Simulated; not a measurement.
All numbers below come from DFT PBE, scalar-relativistic, plane waves, PAW. All cells share a 420 eV cutoff and Γ-centred k meshes spaced about 0.3 Å⁻¹ or finer (0.25 for metals, 2π included). Collinear spin in cells that started with moments and kept them past the coarse steps, no spin elsewhere.

All energies are static (0 K, no zero-point motion). All come from trial cells, and lower structures may exist.

Question: Which of these relaxed structures of Be2CoO3 is the lowest in energy?
A.

```
Be Co O
1.0
     2.54006    0.00000    0.00000
     0.00000    2.54006    0.00000
     0.00000    0.00000   10.26949
Be Co O
2 1 3
Direct
  0.00000 0.00000 0.83184
  0.50000 0.50000 0.67583
  0.50000 0.50000 0.21907
  0.00000 0.00000 0.66211
  0.00000 0.00000 0.26472
  0.50000 0.50000 0.84643
```

B.

```
Be Co O
1.0
     2.72735    0.00000    0.00000
    -1.36367    2.36195    0.00000
     0.00000    0.00000   10.78458
Be Co O
2 1 3
Direct
  0.33333 0.66667 0.62161
  0.00000 0.00000 0.36218
  0.33333 0.66667 0.05342
  0.00000 0.00000 0.98068
  0.00000 0.00000 0.62160
  0.33333 0.66667 0.36050
```

C.

```
Be Co O
1.0
     2.55848    1.47714    3.14031
    -2.55848    1.47714    3.14031
     0.00000   -2.95428    3.14031
Be Co O
2 1 3
Cartesian
  0.0000 0.0000 2.6515
  0.0000 0.0000 6.7694
  0.0000 0.0000 4.7105
  0.0000 1.4771 3.1403
  -1.2792 -0.7386 3.1403
  1.2792 -0.7386 3.1403
```

Answer: B. It has space group P3m1 (No. 156); the next, A, with space group P4mm (No. 99), lies 295 meV/atom higher. Largest moments: B no spin, A 1.1 μB, C 2.2 μB. Counting O atoms around Be and Co (those within 1.25 times the shortest such distance or 1.15 times the sum of covalent radii), the lowest has Be 3, Co 3 and the next has Be 5, Co 4.

Weakly bound directions are ill-defined at this level, which has no dispersion term (P3m1, P4mm), and this can change margins and order among such cells. In such compounds of Co a zero gap at this level may well be an artefact, since no Hubbard U is applied. In P3m1 an odd number of electrons in the primitive cell allows no gap without spin; a larger cell or a magnetic state could open one. Another magnetic order may lie lower. Trial moments died out on the coarse mesh in P3m1; another magnetic start might hold. Cells relaxed within their symmetry can be saddle points. Some types were kept out of the candidates beforehand, so the set may lack a known form.

Time and hardware: 6 of the runs behind this (inputs of 6 atoms; 2 unconverged or failed) lasted 66 s to 13 min of wall time each (median 2.2 min), on one thread of Arm Neoverse V2. Launch command: `dft run input.yaml --threads 1 --pin off --max-ram 2560MiB --backend cpu --events-out ev --progress --plain --runs-dir out`. The hosts were shared, so the times are rough. The program was a development build.
